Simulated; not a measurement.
**ThP (rocksalt): equation of state**

One table from this session's results is given with a row withheld; the runs are named, their logs left out.

Method: DFT HSE06, scalar-relativistic, plane waves, PAW.

### The starting structure

It takes space group Fm-3m (No. 225, cubic). Conventional cell: a = 5.842 Å, b = 5.842 Å, c = 5.842 Å, α = 90.00°, β = 90.00°, γ = 90.00°. Around Th (site symmetry m-3m) lie 6 P at 2.92 Å. P (site symmetry m-3m) has 6 Th at 2.92 Å as nearest neighbours.

Structure file:

```cif
data_structure
_symmetry_space_group_name_H-M 'Fm-3m'
_symmetry_Int_Tables_number 225
_cell_length_a 5.8416
_cell_length_b 5.8416
_cell_length_c 5.8416
_cell_angle_alpha 90.000
_cell_angle_beta 90.000
_cell_angle_gamma 90.000
_cell_volume 199.34
loop_
_atom_site_label
_atom_site_type_symbol
_atom_site_symmetry_multiplicity
_atom_site_Wyckoff_symbol
_atom_site_fract_x
_atom_site_fract_y
_atom_site_fract_z
_atom_site_occupancy
Th1 Th 4 b 0.50000 0.00000 0.00000 1
P1 P 4 a 0.00000 0.00000 0.00000 1
```

An earlier run on this cell at HSE06 gave -0.24 GPa at 24.917 Å³/atom (6×6×6 mesh).

Volume factors to run: 0.980, 1.020, 0.960, 1.040.

Set-up of the first run:

File input.yaml:

```yaml
crystal:
  lattice:
    - [0.0, 2.9011839051, 2.9011839051]
    - [2.9011839051, 0.0, 2.9011839051]
    - [2.9011839051, 2.9011839051, 0.0]
  atoms:
    - { symbol: Th, position: [0.5, 0.5, 0.5] }
    - { symbol: P, position: [0.0, 0.0, 0.0] }
basis:
  ecutwfc: 420
  ecutrho_ratio: 4
kpoints:
  mp_grid: { grid: [6, 6, 6] }
hamiltonian:
  xc: hse06
scf:
  occupations: { method: gaussian, width: 0.05 }
output:
  forces: true
  stress: true
  eigenvalues: true
```

On the command line:

```sh
> dft run input.yaml --threads 4 --pin off --max-ram 8192MiB --backend cpu --events-out ev --progress --plain --runs-dir out
```

Among the steps run: At 0.980 of the relaxed volume; Volume × 1.020; Scaling the volume by 0.960; At 1.040 of the relaxed volume.

One of the session's tables, all rows but one given; the rest of the session is left out.

It belongs to the step «Energy and pressure against volume». 

```
volume (Å³/atom)  energy (meV/atom)  pressure (GPa)
          23.921              14.60            5.13
          24.419                  ?               ?
          24.917               0.00           -0.24
          25.416               4.40           -2.54
          25.914              15.56           -4.60
```

Estimate the missing values for volume (Å³/atom) = 24.419.

Worked estimate for «energy (meV/atom)». A straight line through the neighbours (23.921, 14.60) and (24.917, 0.00) gives 14.60 + (0.00 − 14.60) × (24.419 − 23.921) / (24.917 − 23.921) = 7.30; a parabola fitted to 3 rows on both sides gives 3.41.

The run gave: energy (meV/atom): 3.12; pressure (GPa): 2.30. In «energy (meV/atom)» the line misses by +4.18 and the parabola by +0.29.

Limits of these values: The program warned that the SCF threshold is loose for the stress of this hybrid run. For a metal under a hybrid functional this mesh is coarse. Warnings in the runs' records: stress scf threshold loose, stress exchange threshold loose, filled band counts differ across k points.

Time and hardware: 5 of the runs behind this (HSE06 single point; inputs of 2 atoms) took 14 s to 1.8 min of wall time each (median 15 s), on 4 threads of Arm Neoverse V2. The hosts were shared with other jobs. The program was a development build.
